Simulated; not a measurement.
Put GdTaO4 in P2/c (No. 13): Gd on 2e; Ta on 2f; O on 4g and 4g. This trial cell of GdTaO4 was written down by chemical analogy.

Level of theory: DFT PBE, scalar-relativistic, plane waves, PAW. Cutoff 420 eV, Γ-centred mesh, Gaussian smearing, collinear spin.

The zero of energy is the elements' standard structures at the same level (O₂ as a molecule); no fitted shifts are applied.

Q: Which cell and coordinates does it relax to?

A:

Space group P2/c (No. 13). a = 5.197 Å, b = 5.583 Å, c = 5.387 Å, α = 90.00°, β = 96.73°, γ = 90.00°
```json
{"atom": "Gd", "site": "2e", "symmetry": "2", "x": "0.0000", "y": "0.7675", "z": "0.2500"}
{"atom": "Ta", "site": "2f", "symmetry": "2", "x": "0.5000", "y": "0.3107", "z": "0.2500"}
{"atom": "O", "site": "4g", "symmetry": "1", "x": "0.7479", "y": "0.0910", "z": "0.3951"}
{"atom": "O", "site": "4g", "symmetry": "1", "x": "0.7277", "y": "0.4345", "z": "0.0040"}
```

Around Gd lie 6 O at 2.33–2.41 Å and 2 O at 2.60 Å; Ta is surrounded by 2 O at 1.88 Å, 2 O at 2.00 Å, 2 O at 2.22 Å, 2 O at 3.30 Å, 2 Ta at 3.42 Å, 4 Gd at 3.54–3.64 Å and 4 Gd at 3.98–3.99 Å; O on its first site has 1 Ta at 1.88 Å and 2 Gd at 2.33–2.41 Å; O on its second site is surrounded by 1 Ta at 2.00 Å, 1 Ta at 2.22 Å, 1 Gd at 2.37 Å, 1 O at 2.47 Å and 1 Gd at 2.60 Å. Another local minimum with the same sites may exist.

Q: And its energy and gap?

A: The formation energy is −3.224 eV/atom and the gap on the 6×4×4 mesh of the 12-atom cell is 3.33 eV. The net moment per atom is 1.17 μB and the moment by site is Gd 6.8 (×2) μB. It lies below the elements, which doesn't yet make it stable against other compounds or structures.

The last run used collinear spin and Gaussian smearing of 0.02 eV. Spin–orbit coupling, which can matter for Ta, is left out. Kohn–Sham gaps at this level usually fall short of measured ones. The 4f shell of Gd is treated without a Hubbard U, which places its levels poorly. Another magnetic order may lie lower. A later test with randomly moved atoms came back to the same energy, though modes that don't fit the test's cell weren't probed. Site moments count only spheres around the atoms; the net moment includes the space between them.

Of two of the runs behind this (PBE cell relaxation; inputs of 12 atoms), the shorter took 76 s of wall time and the longer 10 min, on one thread of Intel Xeon at 2.7 GHz. Launch command: `dft run input.yaml --threads 1 --pin off --max-ram 2560MiB --backend cpu --events-out ev --progress --plain --runs-dir out`. The hosts were shared, so the times are rough. The program was a development build.
